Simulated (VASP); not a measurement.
# EuO: spin-polarised run without U

EuO, Fm-3m (no. 225), 4 atoms in the cell. PBE; PAW potentials Eu, O (PBE set).

Form of DFT+U: none; U: none; Moments started: antiparallel.

## Input

INCAR:
```
  PREC = Accurate
  ENCUT = 520
  EDIFF = 1E-6
  NELM = 200
  ALGO = Normal
  ISMEAR = 0
  SIGMA = 0.05
  LREAL = F
  LASPH = T
  LMAXMIX = 6
  LORBIT = 11
  LWAVE = F
  LCHARG = F
  GGA = PE
  ISPIN = 2
  MAGMOM = 8 -8 0 0
  ISIF = 2
  AMIX = 0.2
  BMIX = 1E-4
  AMIX_MAG = 0.8
  BMIX_MAG = 1E-4
```

KPOINTS:
```
k-points
0
Gamma
  8 8 8
```

POSCAR:
```
EuO
1.0
    0.0000000000      2.5719500000      2.5719500000
    2.5719500000      0.0000000000      2.5719500000
    2.5719500000      5.1439000000     -2.5719500000
Eu O
2 2
Direct
    0.0000000000      0.0000000000      0.0000000000
    0.0000000000      0.5000000000      0.5000000000
    0.5000000000      0.7500000000      0.2500000000
    0.5000000000      0.2500000000      0.7500000000
```

Commands:
```
cat potpaw_PBE.64/Eu/POTCAR potpaw_PBE.64/O/POTCAR > POTCAR
mpirun -np 4 vasp_std > vasp.out
```

## Result

- Gap (eV): 0.00
- Largest site moment (muB): 6.50

The moments started antiparallel.

Limits: The cell is the same for all forms and was relaxed for none; one set of starting moments was run, so another spin state or magnetic order may lie lower; functionals without U often close the gap of such magnetic crystals.

VASP 6.6.1 took 83 s on 4 cores (AMD EPYC 9R45 (Zen 5)), a shared host.
